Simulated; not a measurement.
A 12-atom cell of HfGe3O8 built on tetragonal HfO2 (it has left that coordination), 12 atoms and 116 valence electrons in a cell of about 125 Å³, was run 10 times, each time on 1 × NVIDIA H100 80GB HBM3 with 2 threads of AMD EPYC 7R13 Processor (Zen 3) (shared host). The times are single readings and vary with the host's load.

```tsv
run	k mesh	irreducible k	cutoff (eV)	plane waves	bands	SCF iterations	wall time	peak host memory (GiB)
relaxation, PBE	8×4×6	60	420	2781	70	375	?	?
relaxation, r2SCAN	6×4×4	36	500	3195	70	96	?	?
bands, PBE	8×4×4	45	420	2441	65	9	8.3 s	1.2
single point, r2SCAN	8×4×4	45	500	3195	65	9	17 s	1.3
single point, HSE06	4×2×4	18	420	2441	65	20	56 s	2.7
single point, PBE+SOC	8×4×4	45	420	2441	130	13	17 s	1.3
field response, r2SCAN	6×4×4	52	500	3195	70	17	?	?
relaxation, PBEsol	6×4×4	36	420	2439	70	137	33 s	1.2
Γ phonons, PBEsol	6×4×4	52	420	2439	70	19	?	?
single point, PBE0	4×2×4	18	420	2441	65	20	?	?
```

(1) Estimate the missing times and memories.

Results:

(1)
```tsv
run	wall time	peak host memory (GiB)
single point, PBE0	74 s	2.7
Γ phonons, PBEsol	59 s	3.4
field response, r2SCAN	73 s	3.9
relaxation, PBE	91 s	1.3
relaxation, r2SCAN	40 s	1.3
```

Only the levels marked +SOC include spin-orbit coupling.
